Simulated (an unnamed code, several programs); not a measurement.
An ordered 8-atom cell of ZnCSb2 on the zincblende lattice (Pmn2_1), relaxed with r2SCAN in the unnamed code (plane waves, PAW): it is orthorhombic, Pmn2_1 (No. 31); a = 3.941 Å, b = 8.008 Å, c = 5.455 Å in the conventional setting, 21.52 Å³ an atom. Zn has 4 Sb at 2.56–2.63 Å; Sb has 1 C at 2.23 Å and 3 Zn at 2.56–2.59 Å; C has 4 Sb at 2.21–2.32 Å; Sb has 3 C at 2.21–2.32 Å and 1 Zn at 2.63 Å. The cell was then scaled with its shape and fractional coordinates held, which makes it stiffer than a relaxed compression. Simulation only: spin-unpolarised, and no claim that this is the phase found in nature.

| V (Å³/atom) | E (meV/atom) |
| --- | --- |
| 20.231 | 20.60 |
| 21.522 | 0.00 |
| 22.168 | 4.36 |
| 22.813 | 16.51 |

**Question.** Pass a cubic E = c₀ + c₁u + c₂u² + c₃u³, with u = V − 21.683 Å³, through these points.

**Answer.** c₀ = 0.27, c₁ = +3.452, c₂ = 10.692, c₃ = -0.9136 (meV and Å³).

**Question.** Where is the minimum, and what bulk modulus follows?

**Answer.** dE/du = 0 at u = -0.158, so V₀ = 21.52 Å³. B = V₀ d²E/dV² = 21.52 × (2c₂ + 6c₃u) = 21.52 × 22.251 = 479 meV/Å³, and 1 meV/Å³ is 0.16022 GPa: 77 GPa. A third-order Birch-Murnaghan fit to all five points gives 21.52 Å³ and 76 GPa.

**Question.** Predict the energy and the pressure at the withheld volume, 20.876 Å³.

**Answer.** With u = -0.807: E ≈ 4.93 meV and P = −dE/dV ≈ +2.50 GPa. The run gives 4.85 meV and, from its stress, +2.48 GPa.

Run times: 5 of the runs behind this (r2SCAN single point; inputs of 8 atoms) took 31 to 36 s of wall time each (median 31 s), on 2 threads of Arm Neoverse V2. Launch command: `dft run input.yaml --threads 2 --pin off --max-ram 3686MiB --backend cpu --events-out ev --progress --plain --runs-dir out`. The hosts were shared, so the times are rough. The unnamed code was a development build.
